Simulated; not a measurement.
This ZnCl3 structure is the end of a relaxation. The cell was found from a structure generator's guess, not taken from experiment.

Level of theory: DFT PBE, scalar-relativistic, plane waves, PAW. Cutoff 420 eV, Γ-centred mesh, Gaussian smearing, no spin polarisation.

```yaml
crystal:
  lattice:
    - [4.90056, 0.00000, 0.00000]
    - [0.00000, 4.90056, 0.00000]
    - [0.00000, 0.00000, 4.67984]
  atoms:
    - { symbol: Zn, position: [0.50000, 0.50000, 0.50000] }
    - { symbol: Cl, position: [0.50000, 0.50000, 0.00000] }
    - { symbol: Cl, position: [0.00000, 0.00000, 0.50000] }
    - { symbol: Cl, position: [0.00000, 0.00000, 0.00000] }
```

The zero of energy is the elements' standard structures at the same level (Cl₂ as a molecule); no fitted shifts are applied.

Question: Find its symmetry and describe it.

Answer: P4/mmm (No. 123). Conventional cell: a = 4.901 Å, c = 4.680 Å. Around Zn lie 2 Cl at 2.34 Å; Cl on its first site has 2 Zn at 2.34 Å; around Cl on its second site lie 2 Cl at 2.34 Å; Cl on its third site has 2 Cl at 2.34 Å.

Question: How far does it lie from the elements in energy?

Answer: −0.25 eV/atom.

Question: Is it a metal?

Answer: Yes, bands cross the Fermi level on the 10×10×10 mesh.

The last run used a 10×10×10 mesh for its 4-atom cell and Gaussian smearing of 0.10 eV. No dispersion correction is applied, so the spacing and binding between layers, chains or molecules are poorly described. An odd number of electrons in the primitive cell allows no gap without spin; a larger cell or a magnetic state could open one. Symmetry constrained the relaxation, so the result can be a saddle point. Another cell of ZnCl3 relaxed alike, in P6_3/mmc, lies 0.34 eV/atom lower, so this cell isn't the stable form at this level.

Wall-clock times, where recorded: PBE single point (4 atoms), 2.1 s; PBE cell relaxation (3 runs, 4 to 8 atoms), 16 s to 4.4 min each. They ran on one thread of Arm Neoverse V2. Launch command: `dft run input.yaml --threads 1 --pin off --max-ram 2560MiB --backend cpu --events-out ev --progress --plain --runs-dir out`. Each time covers all that its run computed. The hosts were shared with other jobs. The program was a development build.
